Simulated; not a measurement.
Relaxed sheet of GeCF2 (a trial structure of the chair type), cell area A = 9.577 Å²:

```
CELL_PARAMETERS angstrom
3.32544 0.00000 0.00000
-1.66272 2.87992 0.00000
0.00000 0.00000 32.00000
ATOMIC_POSITIONS crystal
C 0.33333 0.66667 0.50840
Ge 0.66667 0.33333 0.48979
F 0.33333 0.66667 0.55260
F 0.66667 0.33333 0.43546
```

Theory: DFT PBE+D3(BJ), scalar-relativistic, plane waves, PAW. Plane waves to 420 eV, a k mesh through Γ of 9×9×1 on the computed 4-atom cell and Gaussian smearing (0.02 eV); no spin polarisation. The sheet is isolated along c (Coulomb cut-off).

Under biaxial strain, atoms relaxed, stress positive in compression; ΔE is the free energy at this smearing, of which the stress is the derivative:

| strain (%) | σxx (N/m) | σyy (N/m) | ΔE (meV/cell) | thickness (Å) |
| --- | --- | --- | --- | --- |
| -2 | 2.499 | 2.499 | 28.65 | 3.762 |
| +2 | -1.962 | -1.962 | 24.56 | 3.737 |

(1) Which in-plane elastic constants follow from the stresses?

(2) Do the energies agree?

(3) The unstrained thickness between the outer atoms is 3.748 Å. How does it respond?

(4) The gap on the k mesh is 1.888 eV at −2 %, 1.878 eV unstrained and 1.765 eV at +2 %. What is its slope?

Results:

(1) With εxx = εyy = ε the tension along x is (C11 + C12)ε. The central difference gives C11 + C12 = (2.499 − (-1.962))/0.04 = 111.5 N/m and C22 + C12 = 111.5 N/m. The layer modulus for a change of area, (C11 + C22 + 2C12)/4, is 55.8 N/m.

(2) The second difference [ΔE(−ε) + ΔE(+ε)]/(A·ε²) = (28.65 + 24.56) meV/(9.577 Å² × 0.0004) × 16.02 N/m per eV/Å² = 222.5 N/m should equal C11 + C22 + 2C12 = 223.1 N/m; they differ by 0.2 %, so the two routes agree. The stress in compression and in tension differ in size because of the third-order constants.

(3) d ln t/dε = (3.737 − 3.762)/(3.748 × 0.04) = -0.17: the sheet thins as it is stretched, as its bonds turn towards the plane.

(4) On the stretched side -56 meV a percent, on the compressed side -5 meV a percent. The slopes differ, though both band edges stay at the same k points of the mesh: the gap curves with strain, or bands of different character cross there.

Wall times with 4 atoms in the input, where recorded: PBE+D3(BJ) cell relaxation, 17 s; PBE+D3(BJ) relaxation (5 runs), 30 to 45 s each. They ran on one thread (processor not recorded). The times give a sense of scale, and aren't a controlled comparison. The program was a development build.
